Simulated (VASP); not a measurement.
A run of VASP 6.6.1:

Contents of POSCAR:

```
HfSi2
1.0
    3.7640209200      0.0275231500     -0.0037107000
    1.8278943200     -7.1557717900      0.1035009900
    0.0036759100      0.0530826300     -3.6279951900
Hf Si
2 4
Direct
    0.1107330000      0.7999010000      0.7445640000
    0.8928180000      0.1895990000      0.3045570000
    0.8152340000      0.4699050000      0.7836130000
    0.2906860000      0.4774070000      0.2351420000
    0.3805650000      0.1470220000      0.7218510000
    0.5760430000      0.8459600000      0.2690960000
```

Contents of INCAR.step1:

```
SYSTEM = HfSi2
PREC = Accurate
ENCUT = 520
EDIFF = 1E-6
ISMEAR = -5
SIGMA = 0.1
LREAL = .False.
LASPH = .True.
NELM = 100
ALGO = Fast
ISIF = 2
LWAVE = .False.
LCHARG = .True.
LMAXMIX = 4
NBANDS = 27
```

Contents of KPOINTS.step1:

```
Automatic mesh
0
Gamma
  5 3 5
  0 0 0
```

The input INCAR.step2:

```
SYSTEM = HfSi2
PREC = Accurate
ENCUT = 520
EDIFF = 1E-6
ISMEAR = -5
SIGMA = 0.1
LREAL = .False.
LASPH = .True.
NELM = 100
ALGO = Fast
ISIF = 2
LWAVE = .False.
LCHARG = .False.
LMAXMIX = 4
LORBIT = 11
NEDOS = 1001
ICHARG = 11
```

File KPOINTS.step2:

```
Automatic mesh
0
Gamma
  8 5 8
  0 0 0
```

Potentials or basis: VASP PAW LDA potentials, release 64 (Hf_pv, Si).

Run with:

```console
$ cat potpaw_LDA.64/Hf_pv/POTCAR potpaw_LDA.64/Si/POTCAR > POTCAR
$ cp INCAR.step1 INCAR
$ cp KPOINTS.step1 KPOINTS
$ mpirun -np 1 vasp_std > vasp.out
$ cp INCAR.step2 INCAR
$ cp KPOINTS.step2 KPOINTS
$ mpirun -np 1 vasp_std > vasp.out
```

Hardware: 1 thread of Intel(R) Xeon(R) Platinum 8488C (Sapphire Rapids), on a shared host.

Question: Estimate the wall time of this run.

Answer: Wall time 3.5 min on 1 thread of Intel(R) Xeon(R) Platinum 8488C (Sapphire Rapids), with other jobs on the host, peak memory 0.39 GiB. Counts: scf iterations 9, k points 162.
